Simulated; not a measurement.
# Calculated with an electronic-structure code: Ta3Pb, single run

Launch command:

```bash
dft run input.yaml --threads 1 --pin off --max-ram 2560MiB --backend cpu --events-out ev --progress --plain --runs-dir out
```

Input:

```yaml
crystal:
  lattice:
    - [5.331556, 0.0, 0.0]
    - [0.0, 5.331556, 0.0]
    - [0.0, 0.0, 5.331556]
  atoms:
    - { symbol: Pb, position: [0.0, 0.0, 0.0] }
    - { symbol: Pb, position: [0.5, 0.5, 0.5] }
    - { symbol: Ta, position: [0.25, 0.0, 0.5] }
    - { symbol: Ta, position: [0.5, 0.75, 0.0] }
    - { symbol: Ta, position: [0.75, 0.0, 0.5] }
    - { symbol: Ta, position: [0.5, 0.25, 0.0] }
    - { symbol: Ta, position: [0.0, 0.5, 0.75] }
    - { symbol: Ta, position: [0.0, 0.5, 0.25] }
  symmetry: { tolerance: 0.0003 }
kpoints:
  mp_grid: { grid: [1, 1, 1], shift: [0, 0, 0] }
magnetization:
  spin_polarized: false
scf:
  occupations: { method: fermi_dirac }
  max_iter: 50
hamiltonian:
  pseudopotentials: { kind: paw }
  xc: pbe
basis:
  ecutwfc: 420
output:
  forces: true
  stress: true
  eigenvalues: true
```

Origin of the cell: a known structure type with other elements, at an estimated volume, so it need not be a known compound.

The smearing width isn't typed, so it takes its default of 0.1 eV.

Output (shortened):

```
SCF iter   1: F=—  HF=-83412.997331 eV  Δρ=2.18e-2  dr2=3.88e-1  defer=1
SCF iter   2: F=—  HF=-83412.931486 eV  Δρ=1.24e-2  dr2=1.35e-1  defer=2
SCF iter   3: F=—  HF=-83412.902367 eV  Δρ=9.87e-4  dr2=1.06e-3  defer=2
SCF iter   4: F=—  HF=-83412.902280 eV  Δρ=2.46e-4  dr2=5.50e-5  defer=2
SCF iter   5: F=—  HF=-83412.902303 eV  Δρ=2.60e-5  dr2=4.55e-7  defer=2
SCF iter   6: F=-83412.902303 eV  HF=-83412.902303 eV  Δρ=4.17e-6  dr2=2.21e-8
SCF 1 converged in 6 iterations: F = -83412.902303 eV  dr2 = 2.21e-8
SCF converged after 6 iterations
Free energy (F): -83412.902303 eV
Harris-Foulkes:  -83412.902303 eV  (|F-HF|=1.22e-8)
Internal energy: -83412.566938 eV  (E = F + TS)
E sigma→0 (E₀):  -83412.734621 eV
Entropy (-TS):   -0.335364 eV (-41.921 meV/atom)
[… 20 lines left out …]
  atom   4  Ta    -0.000000     0.000000     0.000000
  atom   5  Ta    -0.000000     0.000000    -0.000000
  atom   6  Ta    -0.000000     0.000000     0.000000
  atom   7  Ta    -0.000000    -0.000000    -0.000000
  atom   8  Ta    -0.000000     0.000000     0.000000
  max |Σ_I F_I| component: 0.0 eV/Å
--- Stress (GPa, compression-positive) ---
      -10.737633      -0.000000       0.000000
       -0.000000     -10.737633       0.000000
        0.000000       0.000000     -10.737633
  P = ⅓ Tr σ = -10.7376 GPa (-107.376 kbar)
```

Task: What went wrong?

Result: It holds one k-point for a small cell: `kpoints.mp_grid.grid` typed as [1, 1, 1]. The calculation finished and met its thresholds. Its numbers aren't properties of the system.

The run took 0.62 s on 1 thread of Intel(R) Xeon(R) 6975P-C (Granite Rapids), with other jobs on the host, peak memory 0.38 GiB, from the program's own first density.
